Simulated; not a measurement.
The calculation used an electronic-structure code, DFT PBE, scalar-relativistic, plane waves, PAW. Cutoff 420 eV, Γ-centred meshes of about 0.25 Å⁻¹ or finer for metals and 0.3 Å⁻¹ for insulators (2π included), Gaussian smearing. No spin polarisation.

Temperature and zero-point effects are left out.

Two forms of WCl2 were relaxed alike.

A.

```yaml
crystal:
  lattice:
    - [1.55430, 0.89737, 7.71835]
    - [-1.55430, 0.89737, 7.71835]
    - [0.00000, -1.79475, 7.71835]
  atoms:
    - { symbol: W, position: [0.00000, 0.00000, 0.00000] }
    - { symbol: Cl, position: [0.74222, 0.74222, 0.74222] }
    - { symbol: Cl, position: [0.25778, 0.25778, 0.25778] }
```

B.

```yaml
crystal:
  lattice:
    - [3.10858, 0.00000, 0.00000]
    - [-1.55429, 2.69211, 0.00000]
    - [0.00000, 0.00000, 7.73712]
  atoms:
    - { symbol: W, position: [0.00000, 0.00000, 0.00000] }
    - { symbol: Cl, position: [0.33333, 0.66667, 0.22610] }
    - { symbol: Cl, position: [0.66667, 0.33333, 0.77390] }
```

**Question.** Which is lower in energy, and by how much?

**Answer.** They are level within the accuracy (under 1 meV/atom apart). A has space group R-3m (No. 166), 21.5 Å³/atom and no gap on its mesh; B has space group P-3m1 (No. 164), 21.6 Å³/atom and no gap. Counting Cl atoms around W (those within 1.25 times the shortest such distance or 1.15 times the sum of covalent radii), A and B both have W 6. Both come from trial cells of a structure search, whose lowest cell (P-1, 24.0 Å³/atom) lies 146 meV/atom below the lower of the two.

The k mesh leaves some 4 meV/atom of noise in the energy of each metallic cell. No dispersion correction is applied, so the spacing and binding between layers, chains or molecules are poorly described (R-3m, P-3m1), and this can change margins and order among such cells. Spin–orbit coupling, which can matter for W, is left out. Cells relaxed within their symmetry can be saddle points. Some types were kept out of the candidates beforehand, so the set may lack a known form.

Time and hardware: 3 of the runs behind this (PBE cell relaxation; inputs of 3 to 12 atoms) took 35 s to 5.3 min of wall time each, on 1 to 4 threads of AMD EPYC (Zen 3). Launch command of the longest: `dft run input.yaml --threads 4 --pin off --max-ram 10240MiB --backend cpu --events-out ev --progress --plain --runs-dir out`. The hosts were shared, and the program was a development build.
